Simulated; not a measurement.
An input:

```yaml
crystal:
  lattice:
    - [3.7153648975, 0.0, 0.0]
    - [-1.8576824487, 3.2176003856, 0.0]
    - [0.0, 0.0, 5.9761658948]
  atoms:
    - { symbol: Er, position: [0.3333333333, 0.6666666667, 0.25], spin: 2.429 }
    - { symbol: Er, position: [0.6666666667, 0.3333333333, 0.75], spin: -2.665 }
hamiltonian:
  xc: rpbe
  pseudopotentials:
    kind: paw
    paw:
      Er: "pseudopotentials/Er.paw"
basis:
  ecutwfc: 420
  fft_grid_basis: typed
kpoints:
  mp_grid: { grid: [13, 13, 7], shift: [0, 0, 0] }
magnetization:
  spin_polarized: true
scf:
  occupations: { method: fermi_dirac, width: 0.05 }
output:
  stress: true
```

and its output:

```
Warning: where an SCF of this run starts from atoms to list the orders of its open shells, Er (site 0, from 0) starts with 2.52 μB on its 4f shell, in the place of the 2.43 μB that the deck gives it: an open f shell starts with all that it can hold by Hund's first rule. To start from spheres of the given moment, type scf.initial_density.shell_occupations: []
Engine: dft, x86_64-unknown-linux-gnu
Pseudopotentials: kind: paw
Pseudopotential: Er, paw, valence charge 22, recommended cutoff 420 eV (normal) 
Functional definition: RPBE
  parameter kappa = 0.804
  parameter beta = 0.06672455060314922
  exchange = rpbe_x(kappa = kappa, mu = beta*pi^2/3)
  correlation = pbe_c(beta = beta)
Crystal: 2 atoms, lattice volume = 71.442 Å³
Basis set: ecut = 420 eV, 1387 PW (Γ)
Bands: 30, of which v1, the nominal top of the filled ones, is band 22 counted from 1 (21 counted from 0)
Symmetry: 12 space group operations
Space group: P-6m2 (ITA 187), of the structure as read, at distance tolerance 4.1e-5 Å
Magnetic group: BNS 187.209 (UNI 1439), of the structure as read, at distance tolerance 4.1e-5 Å
k-points: 84 of 1183 (time reversal used)
Non-local potential: Er, projectors of the file, l = 0: 3, l = 1: 2, l = 2: 2, l = 3: 3
PAW form: soft (Blöchl's): semilocal exchange-correlation on the pseudo side does not see the compensation charge
PAW frozen core: Er, regenerated for the run's functional, and the local potential with it (the file was generated under x = pbe(κ = 0.804, μ = 0.2195149727645171), c = pbe(β = 0.06672455060314922))
PAW one-centre angular grid: Er, 590 points (default); XC on 64 Gauss nodes
Initial density: superposition of atomic densities (chi_scale 0.1, normalization cell)
Starting moments: Σ|m| = 5.094 μB on 2 of 2 sites
Initial wavefunctions: pseudopotential atomic-orbital guess
Functional: x = rpbe, c = pbe(β = 0.06672455060314922)
iter 1 solved again at ethr=6.68e-4 eV; its pass at ethr=3.10e-3 eV (dr2=2.94e-1 eV) is discarded
SCF iter   1: F=—  HF=-24196.845046 eV  |F-HF|=—  |Δ(HF+E_count)|=         —  Δρ=8.03e-3 (↑7.55e-3 ↓8.03e-3)  dr2=1.58e-1  dr2_m=4.04e-3  M=-0.080 μB ∫|m|=5.038 μB  β_m=0.30  ethr=6.68e-4  ⟨swp⟩=1.4  Hψ=25652  notcnv=0
Mixer restart at iter 1: flushing history
spin=Collinear: Kerker preconditioning applied to the charge; magnetization (m = ρ↑ − ρ↓) channel mixes plain (no charge-response kernel on spin).
SCF iter   2: F=—  HF=-24196.951316 eV  |F-HF|=—  |Δ(HF+E_count)|=   1.06e-1  Δρ=4.82e-3 (↑4.48e-3 ↓4.82e-3)  dr2=6.56e-2  dr2_m=2.45e-3  M=-0.075 μB ∫|m|=5.010 μB  β_m=0.49  ethr=3.58e-4  ⟨swp⟩=2.7  Hψ=9391  notcnv=0
...
SCF iter   3: F=—  HF=-24197.911886 eV  |F-HF|=—  |Δ(HF+E_count)|=   2.34e-5  Δρ=1.91e-4 (↑1.35e-4 ↓1.91e-4)  dr2=5.72e-5  dr2_m=8.99e-6  M=-0.324 μB ∫|m|=5.334 μB  ethr=2.27e-6  ⟨swp⟩=1.0  Hψ=75776  notcnv=0
SCF iter   4: F=—  HF=-24197.911888 eV  |F-HF|=—  |Δ(HF+E_count)|=   1.41e-6  Δρ=2.52e-5 (↑2.52e-5 ↓2.05e-5)  dr2=6.70e-7  dr2_m=1.55e-7  M=-0.322 μB ∫|m|=5.335 μB  ethr=2.22e-7  ⟨swp⟩=1.0  Hψ=75776  notcnv=0
SCF iter   5: F=-24197.911888 eV  HF=-24197.911888 eV  |F-HF|=5.81e-9  |Δ(HF+E_count)|=   2.67e-8  Δρ=2.53e-6 (↑2.14e-6 ↓2.53e-6)  dr2=6.17e-9  dr2_m=2.02e-9  M=-0.322 μB ∫|m|=5.335 μB  ethr=2.27e-10  ⟨swp⟩=2.3  Hψ=100561  notcnv=0
an SCF along what the orbitals of the run's state read of its open shells (or to have them read: on a GPU, or by another smearing), with 11 of the crystal's symmetry operations given up (592 k-points in place of 84), reached no lower state that the run goes on to. This is no proof of a minimum
the search or the solves at the SCF's close seem to have found levels that the self-consistency loop had missed (the run counts 1). By its estimate they hold under 1e-12 electrons; where the run keeps them, the occupations were computed again with them
SCF converged after 57 iterations
an eigenvalue changed by more than its tolerance at an iteration that met the thresholds in force, so the SCF went on 1 time: the last check found none over its tolerance
Magnetization: -0.3217 μB (21.8391 up, 22.1609 down)
Absolute magnetization: 5.3297 μB (∫|ρ↑−ρ↓|, with the PAW one-centre terms)
Spin contamination: 2.2940 ħ² per cell (⟨S²⟩ above its minimum at these occupations)
Per-site moments (μB) at R_I (Å): [(2.471302863940574, 1.5173021657842496), (-2.6543753211507033, 1.5173021657842496)]
Free energy (F): -24197.911888 eV
Harris-Foulkes:  -24197.911888 eV  (|F-HF|=2.31e-8)
Internal energy: -24197.785850 eV  (E = F + TS)
E sigma→0 (E₀):  -24197.848869 eV
Entropy (-TS):   -0.126038 eV (-63.019 meV/atom)
Fermi energy:    10.860292 eV
--- Per-component energies (eV) ---
  E_band       = -50.687961
  E_kinetic    = 748.233650
  E_local      = -9598.656114  (includes V_loc(G=0)·N_el)
  E_nonlocal   = 1351.570035
  E_hartree    = 4088.045788
  E_xc         = -388.228637
  E_vxc        = -451.835464  (∫ρ·V_xc dr)
  E_paw        = -14286.772513  (= ΣΔE_a)
  E_vpaw       = -276.091287  (= ΣTr[D̂ρ^β])
  E_aug_tail   = 0.000002  (compensation charges beyond the density's cutoff)
  E_ewald      = -6111.683214
  E_core_change = -0.294846  (= ΣΔE_core)
  E_smearing   = -0.126038  (= −TS)
  E_closure    = 0.000000  (closes the sum)
  Σ components = -24197.911888   (vs F -24197.911888, Δ=0.00e0)
--- Stress (GPa, compression-positive) ---
        0.414797      -0.000000      -0.052245
       -0.000000       0.386985       0.000000
       -0.052201       0.000000       0.734247
  P = ⅓ Tr σ = 0.5120 GPa (5.120 kbar)
--- Band table (eV; the first three rows and the last of 644) ---
  k-point 0 ↑: bands = ["-38.8706", "-37.7492", "-12.9482", "-12.8330", "-12.8300", "-12.0916", "-11.9965", "-11.9960", "5.9744", "7.7759", "7.8063", "8.0475", "8.5591", "8.6667", "8.7498", "8.7509", "9.1754", "9.7162", "9.8212", "9.9078", "9.9087", "10.8907", "10.9420", "11.0119", "11.5871", "13.3169", "13.3214", "13.5330", "14.0247", "14.0262"]
  k-point 1 ↑: bands = ["-38.8706", "-37.7493", "-12.9396", "-12.8329", "-12.8297", "-12.1022", "-11.9968", "-11.9962", "6.0984", "7.7761", "7.8066", "8.0464", "8.5591", "8.6668", "8.7499", "8.7510", "8.9720", "9.7147", "9.8216", "9.9084", "9.9093", "10.8844", "10.9436", "11.0130", "11.6386", "13.2625", "13.2668", "13.4013", "13.9112", "13.9128"]
  k-point 2 ↑: bands = ["-38.8705", "-37.7493", "-12.9196", "-12.8325", "-12.8288", "-12.1270", "-11.9972", "-11.9967", "6.4575", "7.7765", "7.8073", "8.0441", "8.4237", "8.5662", "8.6670", "8.7502", "8.7511", "9.7153", "9.8227", "9.9098", "9.9107", "10.8770", "10.9466", "11.0152", "11.8245", "13.0526", "13.1902", "13.1945", "13.6798", "13.6811"]
  k-point 321 ↓: bands = ["-38.8875", "-37.7524", "-13.0831", "-12.9657", "-12.9135", "-12.2675", "-12.1441", "-12.1224", "7.7492", "7.7907", "8.0072", "8.5337", "8.5805", "8.6611", "8.6849", "8.7170", "9.7524", "9.7884", "9.8879", "9.9215", "10.4679", "10.8050", "10.9208", "11.0285", "11.0404", "11.0943", "12.4628", "12.7487", "12.9013", "15.2005"]
```

The f occupation was not exhaustively searched.

Timing: the RPBE equation of state behind this (2 atoms in its input) needed 4.9 min on 4 threads (processor not recorded). The program was a development build.
